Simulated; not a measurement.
Computed with DFT PBE, scalar-relativistic, plane waves, PAW. All cells share a 420 eV cutoff and Γ-centred k meshes spaced at most about 0.3 Å⁻¹ (about 0.25 or finer for metals, 2π included). No spin polarisation.

All energies are static (0 K, no zero-point motion).

Compare these two cells of TiSi4Mo, each relaxed at this level.

A.

```yaml
crystal:
  lattice:
    - [2.28688, -4.01088, 0.00000]
    - [2.28688, 4.01088, 0.00000]
    - [0.00000, 0.00000, 4.54319]
  atoms:
    - { symbol: Ti, position: [0.00000, 0.00000, 0.00000] }
    - { symbol: Si, position: [0.33023, 0.66977, 0.00000] }
    - { symbol: Si, position: [0.83467, 0.16533, 0.50000] }
    - { symbol: Si, position: [0.66977, 0.33023, 0.00000] }
    - { symbol: Si, position: [0.16533, 0.83467, 0.50000] }
    - { symbol: Mo, position: [0.50000, 0.50000, 0.50000] }
```

B.

```yaml
crystal:
  lattice:
    - [3.20438, 0.00000, 0.00000]
    - [0.00000, 3.20438, 0.00000]
    - [0.00000, 0.00000, 8.12099]
  atoms:
    - { symbol: Ti, position: [0.00000, 0.00000, 0.00000] }
    - { symbol: Si, position: [0.00000, 0.00000, 0.33632] }
    - { symbol: Si, position: [0.50000, 0.50000, 0.82669] }
    - { symbol: Si, position: [0.00000, 0.00000, 0.66368] }
    - { symbol: Si, position: [0.50000, 0.50000, 0.17331] }
    - { symbol: Mo, position: [0.50000, 0.50000, 0.50000] }
```

Problem. Which placement of the atoms is lower in energy, and by how much?

Solution. They are level within the accuracy (4 meV/atom apart, with B the lower in these runs). The two share one framework of sites and differ in which element sits where. A has space group Cmmm (No. 65), 13.9 Å³/atom and no gap on its mesh; B has space group P4/mmm (No. 123), 13.9 Å³/atom and no gap. Counting Si atoms around Mo and Ti (those within 1.25 times the shortest such distance or 1.15 times the sum of covalent radii), A and B both have Ti 10, Mo 10. Both come from invented guesses. Shaken at random and relaxed again, B came back. Checks on B: no imaginary mode on a 2×2×1 q mesh.

For metals, differences of a few meV/atom aren't resolved. Cells without such a test can be saddle points.
